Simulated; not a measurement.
This run works on a proposed trial structure, not on a known crystal.

Input and command of a plane-wave DFT calculation:

```yaml
crystal:
  lattice:
    - [5.0102141421, 0.0, 0.0150552006]
    - [0.0, 2.8823086705, 0.0]
    - [-0.0888398627, 0.0, 9.1962978851]
  atoms:
    - { symbol: Al, position: [0.8329665628, 0.0, 0.2740866849] }
    - { symbol: Al, position: [0.3303008345, 0.5, 0.2788387251] }
    - { symbol: Al, position: [0.6696203854, 0.5, 0.5530649698] }
    - { symbol: Al, position: [0.1659277118, 0.0, 0.5591545222] }
    - { symbol: Ru, position: [0.4803755597, 0.0, 0.9947676513] }
    - { symbol: Ru, position: [0.0107940839, 0.5, 0.9898286895] }
    - { symbol: Ru, position: [0.8135855919, 0.0, 0.7883369551] }
    - { symbol: Ru, position: [0.3653546528, 0.5, 0.7831900033] }
    - { symbol: "N", position: [0.4968049602, 0.0, 0.2109373507] }
    - { symbol: "N", position: [0.9993355327, 0.5, 0.2065959067] }
    - { symbol: "N", position: [0.8363747154, 0.0, 0.4765356806] }
    - { symbol: "N", position: [0.3318927419, 0.5, 0.4806628611] }
basis:
  ecutwfc: 420
kpoints:
  mp_grid: { grid: [6, 10, 4] }
hamiltonian:
  xc: pbe
scf:
  occupations: { method: gaussian, width: 0.1 }
output:
  forces: true
  stress: true
  eigenvalues: true
relax:
  adjacent_minimum: "off"
  f_tol: 0.01
  max_steps: 30
  cell: { stress_tol: 0.1, fix: [volume] }
```

```bash
dft run input.yaml --threads 1 --pin off --max-ram 2560MiB --backend cpu --events-out ev --progress --plain --runs-dir out
```

Processor: Intel(R) Xeon(R) Platinum 8375C CPU @ 2.90GHz (Ice Lake), 1 thread, on a host shared with other jobs.

Problem. How long does it run, and how much memory does it take?

Solution. About 5.4 min, peak memory 0.74 GiB. It solves 60 bands at 84 k points (after reduction by symmetry) with about 2587 plane waves, in 50 SCF iterations over 7 ionic steps.
